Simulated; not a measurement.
Al started on a Mg site in rocksalt MgSe, 64 atoms, charge +1

All numbers come from an electronic-structure code (PAW, plane waves, no spin–orbit coupling) at the single k point (¼, ¼, ¼) without its symmetry partners. The atoms were relaxed with PBEsol in a fixed cell; other functionals are single points on those atoms unless said otherwise. The valence top and gap of the host come from its small cell on a dense mesh, with the band extrema sought between the mesh points, lined up by the mean potential, PBEsol gap 1.78 eV, HSE06 gap 2.68 eV. The charge correction uses an assumed dielectric constant of 9.

Relaxed structure:

```
Se Mg Al
1.0
    10.89949    0.00000    0.00000
     0.00000   10.89949    0.00000
     0.00000    0.00000   10.89949
Se Mg Al
32 31 1
Direct
  0.25106 0.00033 0.99948
  0.25253 0.00042 0.49946
  0.25248 0.50035 0.99951
  0.26201 0.50038 0.49950
  0.74929 0.00038 0.99946
  0.74785 0.00028 0.49947
  0.74781 0.50033 0.99942
  0.73835 0.50034 0.49942
  0.00012 0.25124 0.99948
  0.00028 0.25267 0.49946
  0.00025 0.74951 0.99948
  0.00018 0.74808 0.49949
  0.50018 0.25274 0.99955
  0.50026 0.26223 0.49953
  0.50017 0.74800 0.99945
  0.50017 0.73848 0.49945
  0.00016 0.00035 0.25036
  0.00028 0.00043 0.74864
  0.00028 0.50037 0.25179
  0.00013 0.50037 0.74715
  0.50023 0.00039 0.25182
  0.50022 0.00027 0.74717
  0.50023 0.50041 0.26138
  0.50013 0.50028 0.73759
  0.25057 0.25069 0.24984
  0.25059 0.25073 0.74911
  0.25059 0.74999 0.24988
  0.25060 0.74996 0.74909
  0.74981 0.25071 0.24987
  0.74984 0.25073 0.74908
  0.74982 0.74995 0.24979
  0.74987 0.74998 0.74908
  0.00017 0.00040 0.99953
  0.00020 0.00041 0.49957
  0.00016 0.50035 0.99945
  0.00006 0.50036 0.49948
  0.50014 0.00033 0.99947
  0.50019 0.00043 0.49951
  0.50013 0.50040 0.99958
  0.24968 0.24987 0.99951
  0.24941 0.24953 0.49948
  0.24972 0.75083 0.99949
  0.24928 0.75128 0.49949
  0.75063 0.24985 0.99949
  0.75114 0.24943 0.49948
  0.75072 0.75084 0.99942
  0.75103 0.75115 0.49941
  0.24975 0.00036 0.24903
  0.24980 0.00033 0.74995
  0.24937 0.50035 0.24865
  0.24921 0.50032 0.75039
  0.75068 0.00032 0.24896
  0.75067 0.00032 0.74992
  0.75113 0.50029 0.24852
  0.75099 0.50035 0.75030
  0.00020 0.24994 0.24904
  0.00021 0.24994 0.74997
  0.00021 0.75084 0.24902
  0.00020 0.75087 0.74995
  0.50018 0.24948 0.24866
  0.50025 0.24944 0.75044
  0.50021 0.75126 0.24861
  0.50023 0.75109 0.75033
  0.50011 0.50039 0.49949
```

Chemical potentials μ are those of reference phases of the elements at zero temperature by the same functional (the usual solids, diamond for C, grey Sn, and the molecules H2, N2, O2, F2, Cl2, Br2 and S8).

```tsv
functional	E(defect) − E(host) − Σ nμ + q·E_VBM (eV)	monopole (eV)	alignment (eV)	formation energy at E_F = VBM (eV)	moment (μB)	wall time, shared host
PBEsol	0.17	0.21	-0.02	0.36	0 (no spin)	5.8 s on NVIDIA GB300 (relaxation)
```

(1) Estimate the formation energy and moment that HSE06 gives on these atoms.

(2) How does the monopole term follow by hand for this cubic cell?

HSE06 one-electron levels near the gap (the ten most localised at most), from the host's valence top, not corrected for the charge's images:

| level (eV) | spin | filling | atoms sharing it | element of the atom with most weight |
| --- | --- | --- | --- | --- |
| -0.12 | both | 2.00 | 41.5 | spread |
| -0.12 | both | 2.00 | 41.5 | spread |
| 2.77 | both | 0.00 | 17.1 | Al |

All elements are taken at their own reference at once; growth conditions shift these energies, within the limits that competing phases set.

One k point and a cell of this size can leave errors of several tenths of an eV in such numbers.

## Answers

(1) -0.02 eV at E_F = VBM (-0.21 eV before the monopole term 0.21 eV and the alignment -0.02 eV), moment 0 (no spin).

(2) q²·α·e²/(4πε₀)/(2εL) with the Madelung constant α = 2.837 and e²/4πε₀ = 14.40 eV·Å: 1 × 2.837 × 14.40 / (2 × 9 × 10.899) = 0.21 eV.
